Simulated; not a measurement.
**MgZn$_{3}$O$_{4}$: relaxed-ion elastic tensor**

Level of theory: DFT PBE, scalar-relativistic, plane waves, PAW. Settings: 420 eV plane-wave cutoff, Γ-centred 6×6×6 mesh, fixed occupations. No spin polarisation.

Relaxed structure:
```xyz
8
Lattice="4.6135 0.0000 0.0000 0.0000 4.6135 0.0000 0.0000 0.0000 4.6135" Properties=species:S:1:pos:R:3 pbc="T T T"
Mg    2.3068    2.3068    2.3068
Zn    2.3068    0.0000    0.0000
Zn    0.0000    0.0000    2.3068
Zn    0.0000    2.3068    0.0000
O     1.1610    3.4525    1.1610
O     1.1610    1.1610    3.4525
O     3.4525    3.4525    3.4525
O     3.4525    1.1610    1.1610
```

The structure comes from a generated guess, relaxed at this level; another structure or a mixture of phases may lie lower.

Task: Give the relaxed-ion elastic constants (GPa, Voigt order xx yy zz yz xz xy, on the Cartesian axes of the cell above).

Result:
C11 = 152.8, C12 = 111.3, C13 = 111.3, C22 = 152.8, C23 = 111.3, C33 = 152.8, C44 = 67.5, C55 = 67.5, C66 = 67.5 GPa; the others vanish.

Task: Is the crystal stable against homogeneous strain?

Result: Yes: the least eigenvalue of the tensor is 41.5 GPa.

Task: And the moduli of a polycrystal (Hill averages)?

Result: B = 125 GPa, G = 42 GPa, E = 114 GPa, ν = 0.35.

The PBE elastic-constant run behind this (8 atoms in its input) took 16 min (wall time) on one thread of Intel Xeon at 2.5 GHz (Skylake/Cascade Lake), with a peak memory of 0.66 GiB. Command: `dft run input.yaml --threads 1 --pin off --max-ram 2560MiB --backend cpu --events-out ev --progress --plain --runs-dir out`. The host was shared with other jobs. The program was a development build.
